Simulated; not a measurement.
## Stability test of a CaMn₃ cell

The calculation used an electronic-structure code, DFT PBE, scalar-relativistic, plane waves, PAW. Plane waves to 420 eV, a k mesh through Γ of 12×12×12 on the computed 4-atom cell and Gaussian smearing (0.10 eV); collinear spin from starting moments 0 3.86 3.86 3.86 μB.

The cell below (4 atoms, Pm-3m (No. 221)) is relaxed within its symmetry. It is a trial structure, and others of CaMn₃ can lie lower.

```xyz
4
Lattice="4.1544 0.0000 0.0000 0.0000 4.1544 0.0000 0.0000 0.0000 4.1544" Properties=species:S:1:pos:R:3 pbc="T T T"
Ca    0.0000    0.0000    0.0000
Mn    0.0000    2.0772    2.0772
Mn    2.0772    0.0000    2.0772
Mn    2.0772    2.0772    0.0000
```

For the test a repeat of it with 8 atoms was strained at random by about 1.5 %, the atoms were moved at random (σ = 0.15 Å), and all was relaxed without symmetry on a coarse k mesh with 0.1 eV smearing.

For metals, differences of a few meV/atom aren't resolved.

(1) Does it come back?

Answers

(1) It returns to Pm-3m (No. 221), within 1 meV/atom of the start's energy. No instability shows in this cell, though one random start can't exclude a very soft mode.

Cost: 3 runs of about 11 core-minutes in all, on Intel Xeon 6975P-C (Granite Rapids) (shared hosts).